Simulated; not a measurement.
Structure relaxation of Mg3Sc3Sb

Computed with DFT PBE, scalar-relativistic, plane waves, PAW. Cutoff 420 eV, Γ-centred k mesh, Gaussian smearing, no spin polarisation in the final step.

The start puts Mg3Sc3Sb on the sites of a reported Ca3PCl3 cell (Pm-3m, No. 221), with Sb in place of P, Sc in place of Ca, Mg in place of Cl, at a guessed volume.

```
Mg Sc Sb
1.0
     5.30888    0.00000    0.00000
     0.00000    5.30888    0.00000
     0.00000    0.00000    5.30888
Mg Sc Sb
3 3 1
Direct
  0.00000 0.50000 0.50000
  0.50000 0.00000 0.50000
  0.50000 0.50000 0.00000
  0.50000 0.00000 0.00000
  0.00000 0.50000 0.00000
  0.00000 0.00000 0.50000
  0.00000 0.00000 0.00000
```

Cell and atoms relax at zero pressure; the relaxation can't lower the symmetry of the start. After a coarse first stage the cell is made exact in the group found at 0.06 Å.

Formation energies are uncorrected and refer to the elements' standard structures at the same level.

(1) Which crystal results?

(2) What are its volume, energy, density and gap?

Answers

(1) It keeps Pm-3m (No. 221). Conventional cell: a = 5.889 Å. Mg is coordinated by 4 Sc at 2.94 Å; around Sc lie 2 Sb at 2.94 Å and 4 Mg at 2.94 Å; Sb has 6 Sc at 2.94 Å.

```xyz
7
Lattice="5.8887 0.0000 0.0000 0.0000 5.8887 0.0000 0.0000 0.0000 5.8887" Properties=species:S:1:pos:R:3 pbc="T T T"
Mg    0.0000    2.9444    2.9444
Mg    2.9444    0.0000    2.9444
Mg    2.9444    2.9444    0.0000
Sc    2.9444    0.0000    0.0000
Sc    0.0000    2.9444    0.0000
Sc    0.0000    0.0000    2.9444
Sb    0.0000    0.0000    0.0000
```

(2) The volume per atom is 29.17 Å³. The density is 2.68 g/cm³. The energy over the elements is 0.33 eV/atom. The gap on the 6×6×6 mesh is 0 eV (a metal).

The final run used a 6×6×6 mesh on its 7-atom cell and 0.10 eV smearing. The k mesh leaves about 4 meV/atom of noise in metals. Spin–orbit coupling is left out. Symmetry constrained the relaxation, so the result can be a saddle point.

Cost: 3 runs of about 1.4 core-minutes in all, on Arm Neoverse V2 (shared hosts).